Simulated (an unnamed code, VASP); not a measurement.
## CsH in VASP and in the unnamed code

INCAR

```
SYSTEM = CsH
  ALGO = Normal
  EDIFF = 1E-7
  ENCUT = 520
  GGA = PS
  ISIF = 2
  ISMEAR = 0
  LASPH = .TRUE.
  LCHARG = .FALSE.
  LREAL = .FALSE.
  LWAVE = .FALSE.
  NBANDS = 12
  NELM = 100
  PREC = Accurate
  SIGMA = 0.01
```

KPOINTS

```
k-points
0
G
  4 4 4
  0 0 0
```

POSCAR

```
CsH
1.0
    0.0000000000      3.4951746506      3.4951746506
    3.4951746506      0.0000000000      3.4951746506
    3.4951746506      3.4951746506      0.0000000000
Cs H
1 1
Direct
    0.0000000000      0.0000000000      0.0000000000
    0.2500000000      0.2500000000      0.2500000000
```

Input for the unnamed code:

```yaml
crystal:
  lattice:
    - [0.0, 3.4951746506, 3.4951746506]
    - [3.4951746506, 0.0, 3.4951746506]
    - [3.4951746506, 3.4951746506, 0.0]
  atoms:
    - { symbol: Cs, position: [0.0, 0.0, 0.0] }
    - { symbol: H, position: [0.25, 0.25, 0.25] }
kpoints:
  mp_grid: { grid: [4, 4, 4] }
hamiltonian:
  xc: pbesol
scf:
  occupations: { method: fixed }
  n_extra_bands: 4
output:
  forces: true
  stress: true
  eigenvalues: true
```

Alike in both runs: task single point; functional PBEsol; k mesh 4 × 4 × 4; no spin polarisation.

```csv
,VASP,unnamed code
version,VASP 6.6.1,unnamed code
potentials or method,"VASP PAW PBE potentials, release 64 (Cs_sv, H)",plane waves
plane-wave cutoff (eV),520,420
occupations,"gaussian, width 0.01 eV",fixed
valence electrons in the cell,10,10
```

|  | VASP | unnamed code | unnamed code less VASP |
| --- | --- | --- | --- |
| gap on the k mesh at the Fermi level (eV) | 2.77 | 2.77 | +0.004 |
| pressure (GPa) | -0.4 | -0.4 | +0.01 |

Caveats: the PAW data sets were made with another functional, which shifts forces and pressure a little (VASP); spin-orbit coupling is left out, which moves the levels of the heavy elements. A hybrid or GW would open this gap; PBEsol tends to underestimate it. A k mesh can miss the band edges.

Time and hardware:

- unnamed code: 0.52 s of wall time on 4 threads (processor not recorded), started by `dft run input.yaml --threads 4 --pin off --max-ram 3686MiB --backend cpu --events-out ev --progress --plain --runs-dir out`.

Each run was timed once on a host shared with other jobs, which can slow it. A time includes anything else that the run computed. The unnamed code was a development build.
